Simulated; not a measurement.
# Run, CdCu2SnS4

Input file of the program:

```yaml
crystal:
  lattice:
    - [0.0, 5.632608, 0.0]
    - [5.632608, 0.0, 0.0]
    - [2.816304, 2.816304, -5.5054]
  atoms:
    - { symbol: S, position: [0.39975, 0.39975, 0.7247] }
    - { symbol: S, position: [0.60025, 0.12445, 0.2753] }
    - { symbol: S, position: [0.87555, 0.87555, 0.7247] }
    - { symbol: S, position: [0.12445, 0.60025, 0.2753] }
    - { symbol: Sn, position: [0.5, 0.5, 0.0] }
    - { symbol: Cd, position: [0.0, 0.0, 0.0] }
    - { symbol: Cu, position: [0.75, 0.25, 0.5] }
    - { symbol: Cu, position: [0.25, 0.75, 0.5] }
  symmetry: { tolerance: 0.0003 }
kpoints:
  mp_grid: { grid: [5, 5, 5], shift: [0, 0, 0] }
  band_path:
    path:
      - [0.0, 0.0, 0.0]
      - [0.5, 0.5, 0.5]
      - [0.5, 0.5, 0.25]
      - [0.0, 0.5, 0.0]
      - [0.0, 0.0, 0.0]
      - [0.0, 0.0, -0.5]
      - [0.0, 0.36915675, -0.31542162]
    npoints: 8
magnetization:
  noncollinear: true
  spin_orbit: true
scf:
  occupations: { method: fermi_dirac, width: 0.0189 }
  lower_state_search: "off"
  max_iter: 200
hamiltonian:
  pseudopotentials: { kind: paw_fr }
  xc: pbesol
basis:
  ecutwfc: 420
  fft_grid_basis: typed
output:
  forces: true
  stress: true
  eigenvalues: true
  bader: true
  populations: true
  elf: true
  write_potential: true
  volumetric_format: npy
  dos:
    e_range: [-12, 8]
    de: 0.05
    projected: { site_lists: { Cd: [Cd], Cu: [Cu], S: [S], Sn: [Sn] } }
    method: { smearing: { sigma: 0.1, scheme: gaussian } }
checkpoint:
  read: saved_state
```

The run starts from an earlier solution of this cell. The state carries no moments; the state need not be the lowest.

Parts of the output:

```
Pseudopotentials: kind: paw_fr
Pseudopotential: S, paw_fr, valence charge 6, recommended cutoff 420 eV (normal), S.paw#standard-fr
Pseudopotential: Sn, paw_fr, valence charge 14, recommended cutoff 420 eV (normal), Sn.paw#standard-fr
Pseudopotential: Cd, paw_fr, valence charge 20, recommended cutoff 420 eV (normal), Cd.paw#standard-fr
Pseudopotential: Cu, paw_fr, valence charge 19, recommended cutoff 420 eV (normal), Cu.paw#standard-fr
Functional definition: PBEsol
  exchange = pbesol_x
  correlation = pbesol_c
Crystal: 8 atoms, lattice volume = 174.666 Å³
Basis set: ecut = 420 eV, 3427 PW (Γ), exchange–correlation on 80×80×96 points (8 copies of the dense FFT grid, shifted against one another)
Bands: 116, of which v1, the nominal top of the filled ones, is band 96 counted from 1 (95 counted from 0)
Symmetry: 8 space group operations + 8 with time reversal
Magnetic group: BNS 121.328 (UNI 988), of the structure as read, at distance tolerance 1.7e-3 Å
k-points: 18 of 125 (time reversal used)
Initial density: read from a saved state, or passed on in memory by an earlier SCF of this step, an earlier step, the calling program or the single point that the run made first
Functional: x = pbesol(κ = 0.804, μ = 0.1235), c = pbesol(β = 0.046)
SCF iter   1: F=—  Δρ=3.68e-3  dr2=3.03e-3  dr2_m=0.00e0 (ungated)  |M|=0.00e0 ∫|m|=0.00e0 μB
SCF iter   2: F=—  Δρ=2.54e-3  dr2=1.11e-3  dr2_m=0.00e0 (ungated)  |M|=0.00e0 ∫|m|=0.00e0 μB
SCF iter   3: F=—  Δρ=9.60e-4  dr2=6.17e-4  dr2_m=0.00e0 (ungated)  |M|=0.00e0 ∫|m|=0.00e0 μB
SCF iter   4: F=—  Δρ=2.91e-4  dr2=4.11e-5  dr2_m=0.00e0 (ungated)  |M|=0.00e0 ∫|m|=0.00e0 μB
SCF iter   5: F=—  Δρ=1.01e-4  dr2=1.19e-5  dr2_m=0.00e0 (ungated)  |M|=0.00e0 ∫|m|=0.00e0 μB
SCF iter   6: F=—  Δρ=2.05e-5  dr2=8.57e-7  dr2_m=0.00e0 (ungated)  |M|=0.00e0 ∫|m|=0.00e0 μB
SCF iter   7: F=—  Δρ=1.95e-5  dr2=6.37e-7  dr2_m=0.00e0 (ungated)  |M|=0.00e0 ∫|m|=0.00e0 μB
SCF iter   8: F=-30859.7224 eV  Δρ=2.97e-6  dr2=2.68e-8  dr2_m=0.00e0 (ungated)  |M|=0.00e0 ∫|m|=0.00e0 μB
Magnetization: |M| = 0.0000 μB,  M = (+0.0000, +0.0000, +0.0000) μB
Absolute magnetization: 0.0000 μB (∫|m|)
  site 0: m = (+0.0000, +0.0000, +0.0000) μB, |m| = 0.0000 μB  (R = 0.97 Å)
  site 1: m = (+0.0000, +0.0000, +0.0000) μB, |m| = 0.0000 μB  (R = 0.97 Å)
  site 2: m = (+0.0000, +0.0000, +0.0000) μB, |m| = 0.0000 μB  (R = 0.97 Å)
  site 3: m = (+0.0000, +0.0000, +0.0000) μB, |m| = 0.0000 μB  (R = 0.97 Å)
  site 4: m = (+0.0000, +0.0000, +0.0000) μB, |m| = 0.0000 μB  (R = 1.00 Å)
  site 5: m = (+0.0000, +0.0000, +0.0000) μB, |m| = 0.0000 μB  (R = 1.06 Å)
  site 6: m = (+0.0000, +0.0000, +0.0000) μB, |m| = 0.0000 μB  (R = 0.97 Å)
  site 7: m = (+0.0000, +0.0000, +0.0000) μB, |m| = 0.0000 μB  (R = 0.97 Å)
Free energy (F): -30859.7224 eV
Harris-Foulkes:  -30859.7224 eV  (|F-HF|=8.77e-9)
Internal energy: -30859.7219 eV  (E = F + TS)
E sigma→0 (E₀):  -30859.7221 eV
Entropy (-TS):   -0.0005 eV (-0.063 meV/atom)
Fermi energy:    7.8386 eV
--- Per-component energies (eV) ---
  E_band       = -1642.4258
  E_kinetic    = 1716.3104
  E_local      = -16940.0567  (includes V_loc(G=0)·N_el)
  E_nonlocal   = 919.8663
  E_hartree    = 7698.8951
  E_xc         = -1111.5726
  E_vxc        = -890.8796  (∫ρ·V_xc dr)
  E_paw        = -13691.2365  (= ΣΔE_a)
  E_vpaw       = -1845.4621  (= ΣTr[D̂ρ^β])
  E_aug_tail   = 0.0005  (compensation charges beyond the density's cutoff)
  E_ewald      = -9453.2239
  E_core_change = 1.2956  (= ΣΔE_core)
  E_smearing   = -0.0005  (= −TS)
--- Stress (GPa, compression-positive) ---
       -3.1615       0.0000       0.0000
        0.0000      -3.1615       0.0000
        0.0000       0.0000      -2.7511
  P = ⅓ Tr σ = -3.0247 GPa (-30.247 kbar)
--- Löwdin populations: 8 sites ---
  site symbol       q [e]
     0      S      6.6153
     1      S      6.6153
     2      S      6.6153
     3      S      6.6153
     4     Sn     13.2473
     5     Cd     18.7667
     6     Cu     18.4183
     7     Cu     18.4183
  spilling = 0.0072 (of n_electrons = 96.0000)
```

Origin: a known structure type with other elements, at an estimated volume, so it need not be a known compound.

The run behind this (8 atoms in its input) took 70 s on 4 threads (processor not recorded). The program was a development build.
